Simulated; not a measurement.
**Li₃Pb: from a trial structure to a relaxed crystal**

These are results of DFT PBE, scalar-relativistic, plane waves, PAW, not measurements. Cutoff 420 eV, Γ-centred k mesh, Gaussian smearing, no spin polarisation in the final step.

The start puts Li₃Pb on the sites of a reported Cu3Pd cell (P4/mmm, No. 123), with Pb in place of Pd, Li in place of Cu, at a guessed volume.

```xyz
4
Lattice="4.1635 0.0000 0.0000 0.0000 4.1635 0.0000 0.0000 0.0000 4.1207" Properties=species:S:1:pos:R:3 pbc="T T T"
Li    0.0000    2.0817    2.0603
Li    2.0817    0.0000    2.0603
Li    2.0817    2.0817    0.0000
Pb    0.0000    0.0000    0.0000
```

Cell and atoms relax at zero pressure; the relaxation can't lower the symmetry of the start.

Energies over the elements count from the elements' standard structures at the same level, with no empirical corrections.

(1) What does it relax into?

(2) What are its volume, energy, density and gap?

Answers

(1) It keeps P4/mmm (No. 123). Conventional cell: a = 4.627 Å, c = 3.673 Å. Li on Wyckoff site e (2 atoms of the primitive cell) has 4 Li at 2.95 Å, 4 Pb at 2.95 Å, 4 Li at 3.27 Å and 2 Li at 3.67 Å; Li on Wyckoff site c (1 atom of the primitive cell) has 8 Li at 2.95 Å, 4 Pb at 3.27 Å and 2 Li at 3.67 Å; around Pb lie 8 Li at 2.95 Å, 4 Li at 3.27 Å and 2 Pb at 3.67 Å.

```xyz
4
Lattice="4.6270 0.0000 0.0000 0.0000 4.6270 0.0000 0.0000 0.0000 3.6729" Properties=species:S:1:pos:R:3 pbc="T T T"
Li    0.0000    2.3135    1.8365
Li    2.3135    0.0000    1.8365
Li    2.3135    2.3135    0.0000
Pb    0.0000    0.0000    0.0000
```

(2) The volume per atom is 19.66 Å³ and the density is 4.82 g/cm³. The energy over the elements is -0.26 eV/atom and the gap on the 10×10×12 mesh is 0 eV (a metal).

The final run used a 10×10×12 mesh on its 4-atom cell and 0.10 eV smearing. The k mesh leaves about 4 meV/atom of noise in metals. Spin–orbit coupling is left out. Symmetry constrained the relaxation, so the result can be a saddle point. The steps took roughly 4 core-minutes in all.